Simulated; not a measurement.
Input

```yaml
crystal:
  lattice:
    - [2.1582219417, 0.0, 0.0]
    - [0.0, 2.1582219417, 0.0]
    - [0.0, 0.0, 2.1582219417]
  atoms:
    - { symbol: Co, position: [0.0, 0.0, 0.0] }
hamiltonian:
  xc: r2scan
  pseudopotentials:
    kind: paw
    paw:
      Co: "pseudopotentials/Co.paw"
basis:
  ecutwfc: 500
  fft_grid_basis: typed
kpoints:
  mp_grid: { grid: [16, 16, 16], shift: [0, 0, 0] }
magnetization:
  spin_polarized: false
scf:
  occupations: { method: fermi_dirac, width: 0.1 }
  lower_state_search: "off"
output:
  stress: true
```

and its output:

```
Engine: dft, x86_64-unknown-linux-gnu
Pseudopotentials: kind: paw
Pseudopotential: Co, paw, valence charge 17, recommended cutoff 500 eV (meta_gga) 
Functional definition: r2SCAN
  parameter k0 = 0.174
  parameter k1 = 0.065
  parameter a1 = 4.9479
  exchange = r2scan_x(k0 = k0, k1 = k1, a1 = a1)
  correlation = r2scan_c
Crystal: 1 atoms, lattice volume = 10.053 Å³
Basis set: ecut = 500 eV, 251 PW (Γ), exchange–correlation on 64×64×64 points (64 copies of the dense FFT grid, shifted against one another)
Bands: 13, of which v1, the nominal top of the filled ones, is band 9 counted from 1 (8 counted from 0)
Symmetry: 48 space group operations
Space group: Pm-3m (ITA 221), of the structure as read, at distance tolerance 2.2e-5 Å
k-points: 165 of 4096
Non-local potential: Co, projectors of the file, l = 0: 3, l = 1: 2, l = 2: 3, l = 3: 1
PAW form: soft (Blöchl's): semilocal exchange-correlation on the pseudo side does not see the compensation charge
PAW frozen core: Co, regenerated for the run's functional (the file was generated under x = pbe(κ = 0.804, μ = 0.2195149727645171), c = pbe(β = 0.06672455060314922))
PAW one-centre angular grid: Co, 590 points (default); XC on 160 Gauss nodes
Initial density: superposition of atomic densities (neutral atoms: chi_scale 0, normalization atom), corrected by the library's trained network
Initial wavefunctions: pseudopotential atomic-orbital guess
Functional: x = r2scan, c = r2scan; τ floored in thin density (d = 2e-4 eV/Å³)
SCF iter   1: F=-5130.025300 eV  HF=-5129.958707 eV  |F-HF|=6.66e-2  |Δ(HF+E_count)|=         —  Δρ=6.52e-3  dr2=7.61e-4  dr2_τ=3.89e-2  ethr=1.77e-3  ⟨swp⟩=5.0  Hψ=11658  notcnv=0
SCF iter   2: F=-5130.023321 eV  HF=-5130.029305 eV  |F-HF|=5.98e-3  |Δ(HF+E_count)|=   7.06e-2  Δρ=1.47e-2  dr2=1.09e-2  dr2_τ=1.10e-4  ethr=4.47e-6  ⟨swp⟩=2.1  Hψ=6335  notcnv=0
SCF iter   3: F=-5130.026422 eV  HF=-5130.028220 eV  |F-HF|=1.80e-3  |Δ(HF+E_count)|=   1.08e-3  Δρ=5.66e-3  dr2=1.56e-3  dr2_τ=7.17e-5  ethr=4.47e-6  ⟨swp⟩=2.1  Hψ=4974  notcnv=0
SCF iter   4: F=-5130.027602 eV  HF=-5130.028601 eV  |F-HF|=9.99e-4  |Δ(HF+E_count)|=   3.81e-4  Δρ=5.23e-3  dr2=1.46e-3  dr2_τ=7.94e-6  ethr=4.47e-6  ⟨swp⟩=2.0  Hψ=3624  notcnv=0
SCF iter   5: F=-5130.028367 eV  HF=-5130.028362 eV  |F-HF|=4.76e-6  |Δ(HF+E_count)|=   2.39e-4  Δρ=1.01e-3  dr2=5.34e-5  dr2_τ=5.77e-7  ethr=4.47e-6  ⟨swp⟩=2.3  Hψ=3695  notcnv=0
SCF iter   6: F=-5130.028397 eV  HF=-5130.028397 eV  |F-HF|=2.38e-7  |Δ(HF+E_count)|=   3.52e-5  Δρ=1.03e-4  dr2=8.39e-7  dr2_τ=3.61e-8  ethr=3.14e-7  ⟨swp⟩=2.0  Hψ=2906  notcnv=0
SCF iter   7: F=-5130.028397 eV  HF=-5130.028397 eV  |F-HF|=6.79e-7  |Δ(HF+E_count)|=   2.63e-7  Δρ=1.22e-4  dr2=9.72e-7  dr2_τ=7.82e-9  ethr=4.93e-9  ⟨swp⟩=2.3  Hψ=3155  notcnv=0
SCF iter   8: F=-5130.028397 eV  HF=-5130.028397 eV  |F-HF|=2.95e-7  |Δ(HF+E_count)|=   8.85e-8  Δρ=8.39e-5  dr2=4.21e-7  dr2_τ=1.60e-9  ethr=4.93e-9  ⟨swp⟩=1.0  Hψ=2145  notcnv=0
SCF iter   9: F=-5130.028397 eV  HF=-5130.028397 eV  |F-HF|=7.28e-12  |Δ(HF+E_count)|=   7.19e-8  Δρ=2.52e-6  dr2=3.06e-10  dr2_τ=3.30e-10  ethr=5.88e-10  ⟨swp⟩=3.4  Hψ=8403  notcnv=0
SCF 1 converged in 9 iterations: F = -5130.028397 eV  dr2 = 3.06e-10
SCF converged after 9 iterations
Free energy (F): -5130.028397 eV
Harris-Foulkes:  -5130.028397 eV  (|F-HF|=7.28e-12)
Internal energy: -5129.954449 eV  (E = F + TS)
E sigma→0 (E₀):  -5129.991423 eV
Entropy (-TS):   -0.073948 eV (-73.948 meV/atom)
Fermi energy:    20.397475 eV
--- Per-component energies (eV) ---
  E_band       = -237.699672
  E_kinetic    = 461.798271
  E_local      = -2834.233242  (includes V_loc(G=0)·N_el)
  E_nonlocal   = 462.506813
  E_hartree    = 1203.756038
  E_xc         = -158.528526
  E_vxc        = -231.297607  (∫ρ·V_xc dr)
  E_paw        = -1529.510931  (= ΣΔE_a)
  E_vpaw       = -518.814627  (= ΣTr[D̂ρ^β])
  E_aug_tail   = 0.000033  (compensation charges beyond the density's cutoff)
  E_vtau       = 14.827616  (kinetic-family band-sum trace: ∫τ·v_τ [+ j·A + Jᵃ·Aᵃ] dr)
  E_ewald      = -2735.447699
  E_core_change = -0.295206  (= ΣΔE_core)
  E_smearing   = -0.073948  (= −TS)
  E_closure    = 0.000000  (closes the sum)
  Σ components = -5130.028397   (vs F -5130.028397, Δ=0.00e0)
--- Stress (GPa, compression-positive) ---
       35.299742      -0.000000       0.000000
       -0.000000      35.299742      -0.000000
        0.000000      -0.000000      35.299742
  P = ⅓ Tr σ = 35.2997 GPa (352.997 kbar)
```

Command:

```sh
dft run input.yaml --threads 1 --pin off --max-ram 3584MiB --backend cpu --events-out ev --progress --plain --runs-dir out
```

On 1 thread of Intel(R) Xeon(R) Platinum 8259CL CPU @ 2.50GHz (Skylake/Cascade Lake) (shared host) this took about 4.2 s of wall time and 4.2 s of CPU time.
